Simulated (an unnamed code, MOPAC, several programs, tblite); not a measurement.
NaLaS2 (ordering on rocksalt) from semi-empirical methods to plane-wave DFT

An ordered 4-atom cell of NaLaS2 on the rocksalt lattice (R-3m), relaxed with r2SCAN in the unnamed code, was computed with several methods. It is trigonal, R-3m (No. 166); conventional cell a = 4.225 Å, c = 19.847 Å, 25.56 Å³ an atom. Na is surrounded by 6 S at 3.00 Å; La is surrounded by 6 S at 2.90 Å; S is surrounded by 3 La at 2.90 Å and 3 Na at 3.00 Å. No spin polarisation and no zero-point or thermal motion; the cell was built from a prototype and may be hypothetical.

Space group R-3m:H (No. 166). a = 4.225 Å, b = 4.225 Å, c = 19.847 Å, α = 90.00°, β = 90.00°, γ = 120.00°
```tsv
atom	site	symmetry	x	y	z
Na	3a	-3m	0.0000	0.0000	0.0000
La	3b	-3m	0.3333	0.6667	0.1667
S	6c	3m	0.0000	0.0000	0.2456
```

Gaps and times are for a single point on this cell; volume and bulk modulus come from each method's own relaxation or energy curve at fixed shape, which is too stiff where a cell has free coordinates or axes. Times are rough, from shared hosts (Arm Neoverse V1), and each method has its own mesh and cell size. A dagger marks a closed or tiny gap in a crystal that DFT finds insulating: a failure of the method or a wrong SCF state. A double dagger marks a value from a curve with shape and coordinates held. PM7 (MOPAC), GFN2-xTB (tblite) treat a cluster of cells at its zone centre, which samples few k points: where these miss a band edge, the gap comes out too large for that reason alone. Gaps from k meshes are read at a limited set of points (mesh, symmetry points, PBE's band edges), so each method's own least gap may be somewhat smaller. xTB and the PM methods were fitted mostly to molecules, and can miss a solid's gap by electronvolts. d marks a direct gap, i an indirect one (no mark: not told apart), a dash a value that wasn't computed or didn't pass its checks.

```json
{"method": "light PBE (260 eV and a coarse mesh)", "kind": "light plane-wave", "gap (eV)": "2.55 i", "own volume (Å³/atom)": "–", "bulk modulus (GPa)": "–", "atoms computed": "4", "processor time": "1.7 s"}
{"method": "PBE", "kind": "semilocal", "gap (eV)": "2.56 i", "own volume (Å³/atom)": "25.84", "bulk modulus (GPa)": "54‡", "atoms computed": "4", "processor time": "10 s"}
{"method": "r2SCAN", "kind": "semilocal", "gap (eV)": "2.92 i", "own volume (Å³/atom)": "25.56", "bulk modulus (GPa)": "58‡", "atoms computed": "4", "processor time": "26 s"}
{"method": "GFN2-xTB (tblite)", "kind": "tight binding", "gap (eV)": "0.07†", "own volume (Å³/atom)": "–", "bulk modulus (GPa)": "–", "atoms computed": "108", "processor time": "–"}
{"method": "PM7 (MOPAC)", "kind": "semi-empirical", "gap (eV)": "8.51", "own volume (Å³/atom)": "–", "bulk modulus (GPa)": "–", "atoms computed": "108", "processor time": "–"}
```

Against r2SCAN (2.92 eV) and with closed or daggered gaps left aside, the nearest gap at the points sampled is that of PBE (-0.36 eV) and the farthest that of PM7 (MOPAC) (+5.59 eV). r2SCAN is only a yardstick of convenience: semilocal gaps usually lie below measured ones, which GLLB-SC and hybrids aim to mend.

Runs without a result: GFN1-xTB (tblite) (single point), GLLB-SC (GPAW) (single point), PBE/single zeta (GPAW) (single point).

The runs are scalar-relativistic, without spin-orbit coupling.
